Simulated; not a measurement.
**Is this NaHoTe2 structure stable?**

The cell was found from a structure generator's guess, not taken from experiment.

Method: DFT PBE, scalar-relativistic, plane waves, PAW, and for the lanthanide a 4f-in-core norm-conserving potential. Settings of the last relaxation (4-atom cell): 690 eV, 6×6×6 k points, Gaussian smearing of 0.02 eV, no spin polarisation.

```cif
data_structure
_symmetry_space_group_name_H-M 'P 1'
_symmetry_Int_Tables_number 1
_cell_length_a 7.9785
_cell_length_b 7.9785
_cell_length_c 7.9785
_cell_angle_alpha 32.061
_cell_angle_beta 32.061
_cell_angle_gamma 32.061
_cell_volume 127.16
loop_
_atom_site_label
_atom_site_type_symbol
_atom_site_fract_x
_atom_site_fract_y
_atom_site_fract_z
_atom_site_occupancy
Na1 Na 0.00000 0.00000 0.00000 1
Ho1 Ho 0.50000 0.50000 0.50000 1
Te1 Te 0.75647 0.75647 0.75647 1
Te2 Te 0.24353 0.24353 0.24353 1
```

Energies over the elements count from the elements' standard structures at the same level, with no fitted energy shifts.

**Question.** These tests were run: energy against the elements; random kick, then relaxation without symmetry; elastic tensor. What do they show?

**Answer.**

| test | result |
| --- | --- |
| energy against the elements | −1.319 eV/atom |
| random kick, then relaxation without symmetry | returns |
| elastic tensor | least eigenvalue 14 GPa |

It fails none of these tests. Other phases of the system weren't compared here, so this isn't yet thermodynamic stability. Phonons away from Γ weren't computed.

These runs have no spin–orbit coupling, which can matter for Te. The reference form of Te is held partly by dispersion forces, which this level lacks. The kick test ran on a coarse mesh. The run for the elastic tensor used a 6×6×6 k mesh.

The lanthanide is trivalent by construction, without f bands, f moments or other valences. The reference runs of the other elements, and any phases without the lanthanide, used 420 eV, which shifts energies against them by under 10 meV/atom. The lanthanide's reference is the lowest of its hcp, dhcp and fcc cells.

Wall times with 4 atoms in the input, where recorded: PBE single point, 17 s; PBE cell relaxation (2 runs), 61 s to 5 min each; PBE elastic-constant run, 10 min. They ran on one thread of Intel Xeon at 2.7 GHz. Launch command: `dft run input.yaml --threads 1 --pin off --max-ram 2560MiB --backend cpu --events-out ev --progress --plain --runs-dir out`. The times give a sense of scale, and aren't a controlled comparison. The hosts were shared with other jobs. The program was a development build.
